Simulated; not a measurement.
Ca2TeSe, ordered on the rocksalt lattice (P4/mmm) with 4 atoms a cell at its r2SCAN geometry, run in a plane-wave code at 2 levels of theory. These are computed values for a spin-unpolarised cell that may be hypothetical; none is a measurement.

The r2SCAN input:
```yaml
crystal:
  lattice:
    - [4.3667779991, 0.0, 0.0]
    - [0.0, 4.3667779991, 0.0]
    - [0.0, 0.0, 6.1748506499]
  atoms:
    - { symbol: Se, position: [0.0, 0.0, 0.0] }
    - { symbol: Ca, position: [0.0, 0.0, 0.5] }
    - { symbol: Te, position: [0.5, 0.5, 0.5] }
    - { symbol: Ca, position: [0.5, 0.5, 0.0] }
kpoints:
  mp_grid: { grid: [6, 6, 4] }
  band_path:
    path:
      - [0.0, 0.0, 0.0]
      - [0.0, 0.5, 0.0]
      - [0.5, 0.5, 0.0]
      - [0.0, 0.0, 0.5]
      - [0.0, 0.5, 0.5]
      - [0.5, 0.5, 0.5]
    npoints: 1
hamiltonian:
  xc: r2scan
scf:
  occupations: { method: fixed }
  n_extra_bands: 5
output:
  forces: true
  stress: true
  eigenvalues: true
```

Main results, then, where recorded, the levels near the gap in eV from the Fermi energy (columns number the bands from 0), one row a point of the path (Γ, X, M, Z, R, A):
```
Crystal: 4 atoms, lattice volume = 117.747 Å³
Symmetry: 16 space group operations
Space group: P4/mmm (ITA 123)
```
```
Basis set: ecut = 500 eV, 2983 PW (Γ)
k-points: 30 of 144
SCF 1 converged in 6 iterations: F = -16124.602247 eV  dr2 = 9.91e-8
Free energy (F): -16124.602247 eV
Fermi energy:    6.733444 eV
--- Stress (GPa, compression-positive) ---
       -0.002921       0.000000       0.000000
        0.000000      -0.002921       0.000000
        0.000000       0.000000      -0.003386
  P = ⅓ Tr σ = -0.0031 GPa (-0.031 kbar)
```
```tsv
band_23	band_24	band_25	band_26	band_27	band_28
-0.030	0.000	0.000	2.153	3.764	3.764
-1.539	-1.130	-1.090	4.591	4.808	4.881
-1.038	-1.038	-0.995	2.193	2.193	4.464
-0.758	-0.565	-0.565	2.589	3.108	4.425
-1.174	-1.150	-1.147	4.252	4.917	5.337
-1.973	-1.769	-1.650	4.290	4.290	4.616
```

The r2SCAN gap is direct at Γ: 2.15 eV.

PBE0. Against the first input these blocks differ (the band path and keys that only write files left aside):
```yaml
kpoints:
  mp_grid: { grid: [4, 4, 4] }
hamiltonian:
  xc: pbe0
```

```
Basis set: ecut = 420 eV, 2301 PW (Γ)
k-points: 18 of 64
SCF 1 stopped early in 2 iterations: F = -16089.945084 eV  dr2 = 1.88e-4
SCF 2 stopped early in 7 iterations: F = -16097.580283 eV  dr2 = 2.48e-6
hybrid outer 1: dexx = +2.684e-2 eV, tail = 1.25e-4 eV
SCF 3 converged in 5 iterations: F = -16097.580628 eV  dr2 = 8.61e-10
hybrid outer 2: dexx = +5.514e-6 eV, tail = 4.15e-8 eV, Δε = 4.31e-3 eV
Free energy (F): -16097.580629 eV
Fermi energy:    6.128796 eV
--- Stress (GPa, compression-positive) ---
        0.115159       0.000000       0.000000
        0.000000       0.115159       0.000000
        0.000000       0.000000       0.021255
  P = ⅓ Tr σ = 0.0839 GPa (0.839 kbar)
```
```tsv
band_23	band_24	band_25	band_26	band_27	band_28
-0.029	0.000	0.000	3.247	4.533	5.095
-1.748	-1.259	-1.157	5.926	6.231	6.309
-1.164	-1.164	-1.084	3.281	3.281	5.335
-0.872	-0.609	-0.609	3.737	4.310	5.543
-1.286	-1.236	-1.217	5.125	5.775	6.927
-2.242	-1.933	-1.866	5.618	5.618	5.957
```

With PBE0 the gap is 3.25 eV and direct, at Γ. The lowest empty level at M lies only 34 meV higher, so the place of the conduction bottom isn't settled. The mean stress, +0.1 GPa, is small, and the program warns that its thresholds are loose for a hybrid's stress.

Small level splittings and stresses of the hybrids carry the error of their coarser meshes.

Totals of different functionals can't be compared.

No spin-orbit coupling is included; it can move band edges with weight on the heavy atoms by tenths of an eV.

Wall-clock times with 4 atoms in the input: PBE band structure, 14 s; r2SCAN single point, 18 s; PBE relaxation, 22 s; r2SCAN relaxation, 49 s; PBE0 single point, 3.3 min. They ran on 2 threads (processor not recorded). Launch command: `dft run input.yaml --threads 2 --pin off --max-ram 2211MiB --backend cpu --events-out ev --progress --plain --runs-dir out`. Each time covers all that its run computed. The program was a development build.
